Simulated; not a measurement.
Theory: DFT PBE, scalar-relativistic, plane waves, PAW. All cells share a 420 eV cutoff and Γ-centred k meshes spaced about 0.3 Å⁻¹ or finer (0.25 for metals, 2π included). No spin polarisation.

Temperature and zero-point effects are left out.

Two forms of Zr2Pb3C3 were relaxed alike.

1.

```
CELL_PARAMETERS angstrom
2.80645 -6.10440 0.00000
2.80645 6.10440 0.00000
0.00000 0.00000 6.73468
ATOMIC_POSITIONS crystal
Zr 0.00000 0.00000 0.73672
Zr 0.00000 0.00000 0.26328
Pb 0.50000 0.50000 0.00000
Pb 0.20435 0.79565 0.00000
Pb 0.79565 0.20435 0.00000
C 0.73420 0.73420 0.50000
C 0.26580 0.26580 0.50000
C 0.50000 0.50000 0.50000
```

2.

```
CELL_PARAMETERS angstrom
7.51308 0.00000 0.00000
-3.75654 6.50652 0.00000
0.00000 0.00000 3.93912
ATOMIC_POSITIONS crystal
Zr 0.33333 0.66667 0.00000
Zr 0.66667 0.33333 0.00000
Pb 0.50000 0.00000 0.50000
Pb 0.00000 0.50000 0.50000
Pb 0.50000 0.50000 0.50000
C 0.00000 0.00000 0.50000
C 0.00000 0.00000 0.16697
C 0.00000 0.00000 0.83303
```

Question: Which is lower in energy, and by how much?

Answer: Cell 1 is lower, by 84 meV/atom. Cell 1 has space group Cmmm (No. 65), 28.8 Å³/atom and no gap on its mesh; cell 2 has space group P6/mmm (No. 191), 24.1 Å³/atom and no gap. Counting C atoms around Pb and Zr (those within 1.25 times the shortest such distance or 1.15 times the sum of covalent radii; a plus sign parts nearer from farther groups; the shortest distance is added where it is long for a bond; a slash parts the counts of unlike sites), cell 1 has Zr 2, Pb 6 from 3.4 Å/4+10 from 4.4 Å and cell 2 has Zr 12+6 from 4.4 Å, Pb 6+4 from 3.8 Å. Cell 1 holds C–C units of three or more atoms (shortest 1.31 Å); cell 2 holds C–C chains (shortest 1.31 Å). The lower one is the more open, so pressure narrows the difference. Even the lower one lies +0.49 eV/atom against the reference forms of the elements (uncorrected), so neither is stable at this level. In cell 1, Zr has 2 C at 2.18 Å, 2 Pb at 3.06 Å, 1 Zr at 3.19 Å, 2 C at 3.23 Å and 2 Pb at 3.32 Å; Pb on a site of symmetry mmm is surrounded by 4 Zr at 3.32 Å, 2 C at 3.37 Å, 6 Pb at 3.61–3.76 Å and 4 C at 3.61 Å; around C on a site of symmetry 2mm lie 1 C at 1.31 Å, 2 Zr at 2.18 Å, 1 C at 2.63 Å, 1 C at 2.98 Å and 2 Pb at 3.61 Å; 2 more sites not described. In cell 2, Zr has 6 Pb at 2.93 Å; Pb has 4 Zr at 2.93 Å; around C on a site of symmetry 6/mmm lie 2 C at 1.31 Å; 1 more site not described. Both come from trial cells of a structure search, whose lowest cell (P1, 21.7 Å³/atom) lies 194 meV/atom below the lower of the two.

These runs have no spin–orbit coupling, which can matter for Pb. Trial moments fell under 0.15 μB along the way in Cmmm and P6/mmm; another start might hold them. With atoms moved at random, cell 1 (by 194 meV/atom) fell into a lower structure. Cell 2 had no clear such test and can be a saddle point. Some candidate types were left out of the draw beforehand, so a known form may be missing.

Cost: one of the runs behind this, the PBE phonon run, needed 10 min on 3 threads of Intel Xeon Platinum 8488C (Sapphire Rapids), with a peak memory of 4.2 GiB. Launch command: `dft run input.yaml --threads 3 --pin off --max-ram 7680MiB --backend cpu --events-out ev --progress --plain --runs-dir out`. The host was shared, and the program was a development build.
